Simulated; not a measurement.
## ZrSnRh₆: from a trial structure to a relaxed crystal

All numbers below come from an electronic-structure code, DFT PBE, scalar-relativistic, plane waves, PAW. Cutoff 420 eV, Γ-centred k mesh, Gaussian smearing, no spin polarisation in the final step.

ZrSnRh₆ was placed on the sites of a reported ZrTiF6 cell (Fm-3m, No. 225), with Sn in place of Ti, Rh in place of F, at a guessed volume.

```yaml
crystal:
  lattice:
    - [0.00000, 4.31131, 4.31131]
    - [4.31131, 0.00000, 4.31131]
    - [4.31131, 4.31131, 0.00000]
  atoms:
    - { symbol: Zr, position: [0.00000, 0.00000, 0.00000] }
    - { symbol: Sn, position: [0.50000, 0.50000, 0.50000] }
    - { symbol: Rh, position: [0.24318, 0.24318, 0.75682] }
    - { symbol: Rh, position: [0.75682, 0.75682, 0.24318] }
    - { symbol: Rh, position: [0.75682, 0.24318, 0.24318] }
    - { symbol: Rh, position: [0.24318, 0.75682, 0.75682] }
    - { symbol: Rh, position: [0.24318, 0.75682, 0.24318] }
    - { symbol: Rh, position: [0.75682, 0.24318, 0.75682] }
```

Cell and atoms relax at zero pressure; the relaxation can't lower the symmetry of the start. After a coarse first stage the cell is made exact in the group found at 0.06 Å.

Formation energies are uncorrected and refer to the elements' standard structures at the same level.

Which crystal results?

It keeps Fm-3m (No. 225). Conventional cell: a = 9.801 Å. Around Zr lie 6 Rh at 2.39 Å; around Sn lie 6 Rh at 2.51 Å; Rh is coordinated by 1 Zr at 2.39 Å and 1 Sn at 2.51 Å.

```
Zr Sn Rh
1.0
     0.00000    4.90071    4.90071
     4.90071    0.00000    4.90071
     4.90071    4.90071    0.00000
Zr Sn Rh
1 1 6
Direct
  0.00000 0.00000 0.00000
  0.50000 0.50000 0.50000
  0.24352 0.24352 0.75648
  0.75648 0.75648 0.24352
  0.75648 0.24352 0.24352
  0.24352 0.75648 0.75648
  0.24352 0.75648 0.24352
  0.75648 0.24352 0.75648
```

What are its volume, energy, density and gap?

The volume per atom is 29.43 Å³, the density is 5.84 g/cm³ and the energy over the elements is 1.65 eV/atom. The gap on the 8×8×8 mesh is 0 eV (a metal).

The final run used a 8×8×8 mesh on its 8-atom cell and 0.10 eV smearing. For metals, differences of a few meV/atom aren't resolved. A structure relaxed within its symmetry needn't be a true minimum.

Cost: 3 runs of about 2.2 core-minutes in all, on Intel Xeon Platinum 8488C (Sapphire Rapids) (shared hosts).